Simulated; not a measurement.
Method: DFT PBE, scalar-relativistic, plane waves, PAW. Cutoff 420 eV, Γ-centred meshes of about 0.25 Å⁻¹ or finer for metals and 0.3 Å⁻¹ for insulators (2π included), Gaussian smearing. No spin polarisation.

Relaxed structures of Sn4Ge3, with energies over the first row. Coordination counts Ge atoms around Sn (those within 1.25 times the shortest such distance or 1.15 times the sum of covalent radii; the shortest distance is added where it is long for a bond; a slash parts the counts of unlike sites).

| # | form | sites | V (Å³/atom) | coordination | ΔE (meV/atom) |
| --- | --- | --- | --- | --- | --- |
| 1 | R-3m | Sn 6c, 6c; Ge 6c, 3a | 25.2 | Sn 3/6 | 0 |
| 2 | P-3m1 | Sn 2d, 2d; Ge 2c, 1b | 26.4 | Sn 3/6 | 29 |
| 3 | I-43d | Sn 16c; Ge 12a | 24.5 | Sn 6 | 30 |
| 4 | Cmmm | Sn 4h, 4i; Ge 4f, 2a | 27.0 | Sn 4/5 | 63 |
| 5 | P6/mmm | Sn 4h; Ge 2d, 1b | 28.5 | Sn 1 | 134 |

A further structure, relaxed alike:

```yaml
crystal:
  lattice:
    - [5.79125, 0.00000, 0.00000]
    - [-2.89563, 5.01537, 0.00000]
    - [0.00000, 0.00000, 5.94433]
  atoms:
    - { symbol: Sn, position: [0.00000, 0.00000, 0.25091] }
    - { symbol: Sn, position: [0.00000, 0.00000, 0.74909] }
    - { symbol: Sn, position: [0.33333, 0.66667, 0.50000] }
    - { symbol: Sn, position: [0.66667, 0.33333, 0.50000] }
    - { symbol: Ge, position: [0.00000, 0.50000, 0.00000] }
    - { symbol: Ge, position: [0.50000, 0.00000, 0.00000] }
    - { symbol: Ge, position: [0.50000, 0.50000, 0.00000] }
```

Question: Where does it fall in the ranking, and at what energy?

Answer: It falls between rows 4 and 5, 76 meV/atom above row 1, with space group P6/mmm (No. 191) and 24.7 Å³/atom. Counting Ge atoms around Sn, this cell has Sn 6 from 3.3 Å/6 from 3.4 Å and row 1 has Sn 3/6. Sn on a site of symmetry 6mm has 2 Sn at 2.96–2.98 Å, 6 Ge at 3.26 Å and 6 Sn at 3.66 Å; Sn on a site of symmetry -6m2 is surrounded by 3 Sn at 3.34 Å, 6 Ge at 3.41 Å and 6 Sn at 3.66 Å; Ge has 4 Ge at 2.90 Å and 8 Sn at 3.26–3.41 Å.

Even the lowest cell shown lies +0.14 eV/atom against the elements' standard structures at this level. The k mesh leaves some 4 meV/atom of noise in the energy of each metallic cell. With atoms moved at random, row 1 and row 2 came back. Row 3, row 4, row 5 and the further cell had no clear such test and can be saddle points. Some candidate types were left out of the draw beforehand, so a known form may be missing.

Time and hardware: 6 of the runs behind this (PBE cell relaxation; inputs of 7 to 14 atoms) took 28 s to 3.9 min of wall time each (median 2 min), on one thread of AMD EPYC 9R45 (Zen 5). Launch command: `dft run input.yaml --threads 1 --pin off --max-ram 2560MiB --backend cpu --events-out ev --progress --plain --runs-dir out`. The hosts were shared with other jobs. The program was a development build.
